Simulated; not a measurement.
**Mg started on a Be site next to a Be vacancy in zincblende BeS, 63 atoms, charge +1**

All numbers come from an electronic-structure code (PAW, plane waves, no spin–orbit coupling) at the single k point (¼, ¼, ¼) without its symmetry partners. The atoms were relaxed with PBEsol in a fixed cell; other functionals are single points on those atoms unless said otherwise. The valence top and gap of the host come from its small cell on a dense mesh, with the band extrema sought between the mesh points, lined up by the mean potential, PBEsol gap 2.91 eV, r²SCAN gap 3.55 eV. The charge correction uses an assumed dielectric constant of 7.1.

Cell: a = 9.676 Å, b = 9.676 Å, c = 9.676 Å, α = 90.00°, β = 90.00°, γ = 90.00°.

Nearest atoms after relaxation, from the placed atom (for vacancies from the middle of the vacant sites): S at 2.36 Å, S at 2.36 Å, S at 2.38 Å, S at 2.38 Å, Be at 3.29 Å, Be at 3.29 Å, Be at 3.44 Å, Be at 3.44 Å.

Chemical potentials μ are those of reference phases of the elements at zero temperature by the same functional (the usual solids, diamond for C, grey Sn, and the molecules H2, N2, O2, F2, Cl2, Br2 and S8).

| functional | E(defect) − E(host) − Σ nμ + q·E_VBM (eV) | monopole (eV) | alignment (eV) | formation energy at E_F = VBM (eV) | moment (μB) | wall time, shared host |
| --- | --- | --- | --- | --- | --- | --- |
| PBEsol | 4.78 | 0.30 | -0.17 | 4.91 | 1.0 | 110 s on 7 threads of Neoverse-V2 (relaxation) |
| r²SCAN | 5.12 | 0.30 | -0.16 | 5.26 | 1.0 | 99 s on 7 threads of Neoverse-V2 |

Problem. How does the monopole term follow by hand for this cubic cell?

Solution. q²·α·e²/(4πε₀)/(2εL) with the Madelung constant α = 2.837 and e²/4πε₀ = 14.40 eV·Å: 1 × 2.837 × 14.40 / (2 × 7.1 × 9.676) = 0.30 eV.

r²SCAN one-electron levels near the gap (the ten most localised at most), from the host's valence top, not corrected for the charge's images:

```csv
level (eV),spin,filling,atoms sharing it,element of the atom with most weight
-0.29,down,1.00,8.9,S
-0.18,down,1.00,32.0,spread
-0.15,down,1.00,28.3,spread
-0.10,up,1.00,28.5,spread
0.00,up,1.00,37.2,spread
0.27,down,0.00,18.3,S
0.49,down,0.00,6.9,S
0.52,up,0.00,5.5,S
```

The charge may sit partly in a band of the host, at the cell's one k point and not at the band edge; then the formation energy is too high and the charge correction doesn't apply as it stands.

All elements are taken at their own reference at once; growth conditions shift these energies, within the limits that competing phases set.

One k point and a cell of this size can leave errors of several tenths of an eV in such numbers.
